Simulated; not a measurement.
# Ba2YRuO6, double type: relaxing the atoms in a fixed cell, part 2 of 2

The start is Ba2YRuO6, double type, a known structure type filled with other elements, at an estimated volume. Where does it settle when we relax the atoms in a fixed cell, and what is it like there?

DFT, PBE, with U_eff = 2.94 eV on Ru d, collinear spin, plane waves, PAW. Relaxing the atoms in a fixed cell. The steps go on from the part before.

### Step 3. The output, continued

Output, continued:

```text
SCF iter   3: F=—  HF=-25038.229482 eV  |F-HF|=—  |Δ(HF+E_count)|=   1.71e-5  Δρ=2.30e-4 (↑2.30e-4 ↓1.31e-4)  dr2=4.54e-5  dr2_m=1.84e-5  M=3.000 μB ∫|m|=3.104 μB  β_m=0.55  ethr=1.93e-7  ⟨swp⟩=2.1  Hψ=1154  notcnv=0  defer=116
iter 4 did not close the SCF: its close was put off for a magnetic moment that had not settled (scf_convergence_deferred on its scf_iter line)
SCF iter   4: F=-25038.229500 eV  HF=-25038.229500 eV  |F-HF|=2.17e-7  |Δ(HF+E_count)|=   1.79e-5  Δρ=4.05e-5 (↑4.05e-5 ↓3.50e-5)  dr2=2.60e-6  dr2_m=1.09e-6  M=3.000 μB ∫|m|=3.103 μB  β_m=0.61  ethr=3.35e-9  ⟨swp⟩=15.6  Hψ=9279  notcnv=0
SCF iter   5: F=-25038.229501 eV  HF=-25038.229501 eV  |F-HF|=8.12e-8  |Δ(HF+E_count)|=   8.20e-7  Δρ=1.26e-5 (↑1.12e-5 ↓1.26e-5)  dr2=2.05e-7  dr2_m=1.17e-7  M=3.000 μB ∫|m|=3.103 μB  ethr=3.14e-9  ⟨swp⟩=9.8  Hψ=7636  notcnv=0
SCF 2 converged in 5 iterations: F = -25038.229501 eV  dr2 = 2.05e-7
relax step   2: F+E_penalty+E_count = -25038.22950067 eV  Δ(F+E_penalty+E_count) = -4.303e-3 eV  max|allowed force component| = 5.927e-3 eV/Å  Δτ_max = 0.0070 Å  (5 SCF iters, dr2 threshold 2.78e-6 eV, accepted)
iter 1 solved again at ethr=2.47e-10 eV; its pass at ethr=3.10e-3 eV (dr2=2.05e-7 eV) is discarded
SCF iter   1: F=—  HF=-25038.229501 eV  |F-HF|=—  |Δ(HF+E_count)|=         —  Δρ=1.26e-5 (↑1.12e-5 ↓1.26e-5)  dr2=2.05e-7  dr2_m=1.17e-7  M=3.000 μB ∫|m|=3.103 μB  β_m=0.30  ethr=2.47e-10  ⟨swp⟩=1.0  Hψ=2600  notcnv=0
preconditioner: auto → Resta (q_TF=auto, 2.473 Å⁻¹)  ε∞=4.4  [insulator: Δε(μ)=0.949 eV  Ē_g=14.048 eV  σ=0.045 eV  W_gap=1.00  n_scr=50 (ndim 8)  ℏωp=25.9 eV  f_vac=0.000  D(μ)=0.00/eV (n_scr^D=0)  ε∞_Penn≈4.4]
spin=Collinear: Resta preconditioning applied to the charge; magnetization (m = ρ↑ − ρ↓) channel mixes plain (no charge-response kernel on spin).
SCF iter   2: F=—  HF=-25038.229501 eV  |F-HF|=—  |Δ(HF+E_count)|=   5.74e-8  Δρ=9.45e-6 (↑9.45e-6 ↓9.16e-6)  dr2=1.09e-7  dr2_m=7.52e-8  M=3.000 μB ∫|m|=3.103 μB  β_m=0.65  ethr=2.47e-10  ⟨swp⟩=1.0  Hψ=942  notcnv=0
iter 3 did not close the SCF: its close was put off for a magnetic moment that had not settled (scf_convergence_deferred on its scf_iter line)
SCF iter   3: F=-25038.229501 eV  HF=-25038.229501 eV  |F-HF|=6.37e-8  |Δ(HF+E_count)|=   1.24e-7  Δρ=5.89e-6 (↑1.08e-6 ↓5.89e-6)  dr2=8.57e-8  dr2_m=1.07e-8  M=3.000 μB ∫|m|=3.103 μB  β_m=0.55  ethr=1.20e-10  ⟨swp⟩=8.5  Hψ=6161  notcnv=0
SCF iter   4: F=-25038.229501 eV  HF=-25038.229501 eV  |F-HF|=9.50e-10  |Δ(HF+E_count)|=   3.85e-9  Δρ=1.31e-6 (↑1.31e-6 ↓9.31e-7)  dr2=1.14e-9  dr2_m=9.04e-10  M=3.000 μB ∫|m|=3.103 μB  ethr=1.03e-10  ⟨swp⟩=6.0  Hψ=6011  notcnv=0
SCF 3 converged in 4 iterations: F = -25038.229501 eV  dr2 = 1.14e-9
relax step   3: F+E_penalty+E_count = -25038.22950077 eV  Δ(F+E_penalty+E_count) = -9.688e-8 eV  max|allowed force component| = 5.871e-3 eV/Å  Δτ_max = 0.0000 Å  (4 SCF iters, accepted)
SCF converged after 4 iterations
Magnetization: 3.0000 μB (43.0000 up, 40.0000 down)
Absolute magnetization: 3.1111 μB (∫|ρ↑−ρ↓|, with the PAW one-centre terms)
Spin contamination: 0.0119 ħ² per cell (⟨S²⟩ above its minimum at these occupations)
Per-site moments (μB) at R_I (Å): [(1.593949932797329, 0.8160059586029074), (0.0018961540577741346, 0.9227555851470922), (0.012075704685129886, 1.23064809092761), (0.012075704685130015, 1.2306480909276103), (0.10767459049178942, 0.816005958602908), (0.10767459049178929, 0.8160059586029074), (0.10767459049178935, 0.8160059586029081), (0.10767459049178929, 0.8160059586029074), (0.10767459049178926, 0.8160059586029079), (0.1076745904917892, 0.8160059586029074)]
Free energy (F): -25038.229501 eV
Harris-Foulkes:  -25038.229501 eV  (|F-HF|=9.50e-10)
Internal energy: -25038.229501 eV  (E = F + TS)
E sigma→0 (E₀):  -25038.229501 eV
Fermi energy:    10.275884 eV
--- Per-component energies (eV) ---
  E_band       = -320.492347
  E_kinetic    = 2200.694085
  E_local      = -5405.641526  (includes V_loc(G=0)·N_el)
  E_nonlocal   = 792.180739
  E_hartree    = 1965.180222
  E_xc         = -1145.811654
  E_vxc        = -1278.346194  (∫ρ·V_xc dr)
  E_hubbard    = 2.546006  (on-site DFT+U / exact-exchange correction)
  E_vhub       = -3.748031  (the Hubbard potential's part of the band-sum identity)
  E_paw        = -17683.007670  (= ΣΔE_a)
  E_vpaw       = -556.006620  (= ΣTr[D̂ρ^β])
  E_aug_tail   = 0.014426  (compensation charges beyond the density's cutoff)
  E_ewald      = -5764.384130
  E_smearing   = -0.000000  (= −TS)
  E_closure    = 0.000000  (closes the sum)
  Σ components = -25038.229501   (vs F -25038.229501, Δ=0.00e0)
--- Forces (eV/Å), atoms counted from 1 ---
  atom   1  Ru     0.00000000    -0.00000000    -0.00000000
  atom   2  Y     -0.00000000     0.00000000     0.00000000
  atom   3  Ba     0.00000000     0.00000000    -0.00000000
  atom   4  Ba    -0.00000000     0.00000000    -0.00000000
  atom   5  O      0.00587052     0.00000000    -0.00000000
  atom   6  O     -0.00587052    -0.00000000    -0.00000000
  atom   7  O     -0.00000000     0.00587052     0.00000000
  atom   8  O      0.00000000    -0.00587052    -0.00000000
  atom   9  O      0.00000000    -0.00000000     0.00587052
  atom  10  O      0.00000000     0.00000000    -0.00587052
  max |Σ_I F_I| component: 6.07e-18 eV/Å
--- Stress (GPa, compression-positive) ---
       -1.127587       0.000000       0.000000
        0.000000      -1.127587      -0.000000
        0.000000       0.000000      -1.127587
  P = ⅓ Tr σ = -1.1276 GPa (-11.276 kbar)
--- Band table (eV; the first three rows and the last of 20) ---
  k-point 0 ↑: bands = ["-64.7760", "-34.7239", "-34.7239", "-34.7239", "-30.2638", "-15.8028", "-15.6825", "-10.7581", "-10.7581", "-10.7581", "-7.2933", "-6.8225", "-6.8225", "-6.0478", "-6.0478", "-6.0478", "-1.4205", "-1.4205", "-1.4205", "-0.9252", "-0.9252", "-0.9252", "4.4955", "4.4955", "4.6169", "4.6169", "4.6169", "5.3079", "7.4558", "7.4558", "7.4558", "8.3663", "8.3663", "8.3663", "9.0205", "9.0205", "9.0205", "9.0869", "9.0869", "9.0869", "9.3315", "9.3315", "9.3315", "12.9786", "12.9786", "14.2363", "14.2363", "15.2135", "15.2420", "15.2420", "15.2420", "15.5246", "15.5246"]
  k-point 1 ↑: bands = ["-64.7760", "-34.7239", "-34.7239", "-34.7239", "-30.2637", "-15.7906", "-15.6935", "-10.7669", "-10.7619", "-10.7619", "-7.2191", "-6.7663", "-6.7663", "-6.2110", "-6.1222", "-6.1222", "-1.3393", "-1.3393", "-1.2206", "-0.9351", "-0.9351", "-0.8536", "4.4828", "4.5776", "4.5776", "4.6643", "4.6643", "5.5406", "7.1213", "7.2805", "7.2805", "8.0261", "8.0261", "8.4423", "8.4647", "8.7932", "8.7932", "9.1267", "9.1267", "9.1930", "9.2388", "9.3443", "9.3443", "13.3347", "13.3347", "14.6330", "14.6330", "15.1591", "15.2593", "15.2593", "15.7763", "15.9879", "15.9879"]
  k-point 2 ↑: bands = ["-64.7760", "-34.7239", "-34.7239", "-34.7239", "-30.2637", "-15.7597", "-15.7221", "-10.7819", "-10.7682", "-10.7682", "-6.9814", "-6.6327", "-6.6327", "-6.5866", "-6.2845", "-6.2845", "-1.1609", "-1.1609", "-0.9970", "-0.9970", "-0.8623", "-0.7456", "4.2593", "4.5101", "4.5101", "5.0166", "5.0166", "6.0858", "6.5086", "6.8765", "6.8765", "7.6493", "7.6493", "7.7011", "8.5935", "8.5935", "8.6290", "8.8169", "8.8169", "9.0250", "9.2248", "9.5447", "9.5447", "13.8776", "13.8776", "15.1250", "15.1250", "15.4316", "15.7314", "15.7314", "16.3040", "16.5505", "16.5505"]
  k-point 9 ↓: bands = ["-63.1525", "-33.0211", "-33.0211", "-33.0211", "-30.2611", "-15.7382", "-15.7170", "-10.7579", "-10.7389", "-10.7362", "-7.0745", "-6.7107", "-6.4810", "-6.1890", "-5.9643", "-5.9177", "-0.9964", "-0.9544", "-0.9257", "-0.8304", "-0.8183", "-0.7993", "4.9280", "5.2443", "5.9351", "5.9391", "6.2315", "6.4804", "6.8148", "7.2618", "7.3172", "7.9939", "8.0666", "8.2970", "8.5197", "8.5250", "8.6409", "8.7146", "9.0412", "9.3220", "11.2087", "11.5087", "11.7465", "13.9058", "14.3626", "15.6329", "15.7681", "15.8214", "16.0790", "16.5483", "16.5798", "16.7533", "17.1589"]
Occupation matrices written to <dir>
--- Relaxed structure (3 steps of the walk, 3 accepted, 0 SCFs on fresh bases) ---
  F+E_penalty+E_count = -25038.22950077 eV   max|allowed force component| = 5.871e-3 eV/Å
  atoms:
    - { symbol: Ru, position: [-1.4240156700341907e-34, 1.385940384739159e-34, 1.553471640037299e-34] }
    - { symbol: Y, position: [0.5000000000000001, 0.5000000000000001, 0.5000000000000001] }
    - { symbol: Ba, position: [0.25000000000000006, 0.25000000000000006, 0.25000000000000006] }
    - { symbol: Ba, position: [0.7500000000000001, 0.7500000000000001, 0.7500000000000001] }
    - { symbol: O, position: [0.7653485144250944, 0.23465148557490578, 0.23465148557490578] }
    - { symbol: O, position: [0.23465148557490578, 0.7653485144250944, 0.7653485144250943] }
    - { symbol: O, position: [0.23465148557490578, 0.7653485144250944, 0.23465148557490578] }
    - { symbol: O, position: [0.7653485144250944, 0.23465148557490578, 0.7653485144250943] }
    - { symbol: O, position: [0.23465148557490575, 0.23465148557490575, 0.7653485144250944] }
    - { symbol: O, position: [0.7653485144250944, 0.7653485144250944, 0.23465148557490578] }
--- Löwdin populations: 10 sites ---
  site symbol       q [e]    m [muB]
     0     Ru     14.4801     1.9823
     1      Y     10.2171     0.0368
     2     Ba      8.1872     0.0156
     3     Ba      8.1872     0.0156
     4      O      6.8609     0.1476
     5      O      6.8609     0.1476
     6      O      6.8609     0.1476
     7      O      6.8609     0.1476
     8      O      6.8609     0.1476
     9      O      6.8609     0.1476
  spilling = 0.009195 (of n_electrons = 83.000000)
--- Bader charges: 10 sites ---
  site symbol  charge [e]  shift [e]    m [muB]
     0     Ru      2.0236     0.0014     2.0687
     1      Y      2.1275     0.0001     0.0137
     2     Ba      1.5466     0.0000     0.0263
     3     Ba      1.5466     0.0000     0.0263
     4      O     -1.2074     0.0002     0.1442
     5      O     -1.2074     0.0002     0.1442
     6      O     -1.2074     0.0002     0.1442
     7      O     -1.2074     0.0002     0.1442
     8      O     -1.2074     0.0002     0.1442
     9      O     -1.2074     0.0002     0.1442
  estimated error of the sums over rays = 2.9e-4 e
```

It took 43 s on 2 threads of Intel Xeon Platinum 8488C (Sapphire Rapids), shared host; peak memory 0.67 GiB.

Step by step:

```csv
step,energy from step 1 (eV/cell),largest force component (eV/Å)
1,0.0000,0.2108
2,-0.0043,0.0059
3,-0.0043,0.0059
```

Step 1 is the start. Step 3 solves the same geometry again.

The largest move, 0.01 Å, is shared by several atoms, O9 among them.

### Step 4. Total and projected density of states

Counts of states in windows (eV from the Fermi level; tetrahedra), total and projected:

```csv
from,to,total,up,down,O p,Ru d
-5.0,-4.5,1.12,0.35,0.78,0.73,0.23
-4.5,-4.0,2.46,0.65,1.81,1.74,0.33
-4.0,-3.5,2.71,0.56,2.15,1.75,0.74
-3.5,-3.0,3.84,2.21,1.63,3.35,0.04
-3.0,-2.5,2.49,1.21,1.28,2.16,0.02
-2.5,-2.0,4.39,2.15,2.25,3.71,0.05
-2.0,-1.5,6.80,3.79,3.02,6.16,0.12
-1.5,-1.0,4.94,2.38,2.56,4.52,0.15
-1.0,-0.5,3.67,2.49,1.18,2.96,0.54
-0.5,0.0,0.21,0.21,0.00,0.15,0.06
0.0,0.5,0.00,0.00,0.00,0.00,0.00
0.5,1.0,0.80,0.00,0.80,0.19,0.50
1.0,1.5,2.17,0.00,2.17,0.73,1.29
1.5,2.0,0.03,0.00,0.03,0.01,0.02
2.0,2.5,0.00,0.00,0.00,0.00,0.00
2.5,3.0,0.40,0.40,0.00,0.12,0.18
```

On the mesh the valence top lies at -0.48 eV and the conduction bottom at 0.47 eV on this scale.

### Step 5. Charges and moments

By element, from the tables in the log (a charge is positive for electrons lost): Löwdin charges also hold the electrons that the projection spills.

```csv
element,atoms,Bader charge (e),Bader volume (Å³),Löwdin charge (e),"Bader moment, size (μB)"
Ru,1,+2.02,10.1,+1.52,2.07
Y,1,+2.13,12.1,+0.79,0.01
Ba,2,+1.55,23.1,+1.81,0.03
O,6,-1.21,13.6,-0.86,0.14
```

Löwdin charges rest on a small set of atomic orbitals that misses 0.9 % of the electrons, so they need not add up to the cell's charge and can differ from Bader's even in sign.

Occupation eigenvalues of the Hubbard shells:

```csv
atom,shell,spin,eigenvalues
Ru1,d,up,0.52 0.52 0.99 0.99 0.99
Ru1,d,down,0.37 0.37 0.37 0.46 0.46
```

The main site moments: Ru1 up.

### Step 6. Fields in real space

Maps in the plane spanned by b and c at height 0.750 along a (axes of the input's cell), one cell: b runs left to right (18 points from zero), c bottom to top (18 points), 60° apart. Near the nuclei they are pseudo-fields.

Valence density. Ten steps from '0' (0.06 e/Å³) to '9' (7.41 e/Å³), finer at the low end (step k begins (100^(k/10) - 1)/99 of the way up):
```
124432000234543100
135664200246665310
136897420256656531
125899731146534653
113699852135643564
201367752013565665
200134442001356664
200012221000134543
110001111000011222
122221111112221000
134543211124553200
136776321124787420
136898631124799742
224899742013699963
223588752001368864
222346642000135654
222223332100012332
122221111122211111
```

ELF. Ten even steps from '0' (0.00) to '9' (0.88):
```
135642000289995100
168987300599999810
169879830499538981
049836981199300895
117986994059800399
403899996118983599
500367875102899999
300012221000159998
101100000001101452
026630010015641000
168984101027998300
169999510028999830
049858940027966972
127845983016983784
113888996103898896
211379986100379985
111124662000014663
012110110135410111
```

Atoms within 0.2 Å of the plane, in fractions of b and c: Ba at (0.75, 0.75), O at (0.23, 0.23), O at (0.23, 0.77), O at (0.77, 0.23).

At the density minimum on some short contacts:

```csv
contact,length (Å),minimum at (fraction),density (e/Å³),ELF
Y2–O5,2.237,0.53,0.439,0.14
Ba3–O5,2.983,0.55,0.129,0.07
```

```
fraction  Y2–O5  Ba3–O5
     0.2   3.52    1.38
     0.3   2.18    1.05
     0.4  0.927   0.378
     0.5  0.456   0.141
     0.6  0.586   0.168
     0.7    1.4   0.489
     0.8    3.7    1.95
```

(Smooth valence density in e/Å³ at fractions of each contact.)

### Step 7. Results

This closing draws on all 2 parts.

| quantity | value |
| --- | --- |
| moves | 1 |
| energy gained | 0.4 meV/atom |
| largest move | 0.01 Å (O) |
| space group (0.01 Å), before / after | Fm-3m / Fm-3m |
| pressure left in the fixed cell | -1.1 GPa |
| gap (mesh) | 0.95 eV, between the spins |
| least direct gap | 1.19 eV |
| gap on the mesh, spin up / down | 3.18 / 1.15 eV |
| Bader charges | Ru +2.02, Y +2.13, Ba +1.55, O -1.21 e |
| net moment | 3.00 μB per cell |
| largest moment | 2.07 μB on Ru (Bader basin) |

In the fixed cell the largest move of an atom is 0.01 Å. The run held to 48 symmetry operations, so a lower structure without them is not ruled out. The levels show a gap of 0.95 eV, with the least direct gap at 1.19 eV; within 0.7 eV of the edges the states project mainly on O p (84 %) below and Ru d (62 %) and O p (27 %) above. At the density minimum between Ba and O (2.98 Å) the ELF is 0.07 and the density 0.13 e/Å³, a closed-shell (ionic or weak) contact. Spin sits on Ru (2.07 μB); with one magnetic atom in the cell, no antiferromagnetic order can form, so the run doesn't settle the real magnetic state.

Keep in mind: one start, so the state may not be the lowest; the SCF threshold is loose for a stress.
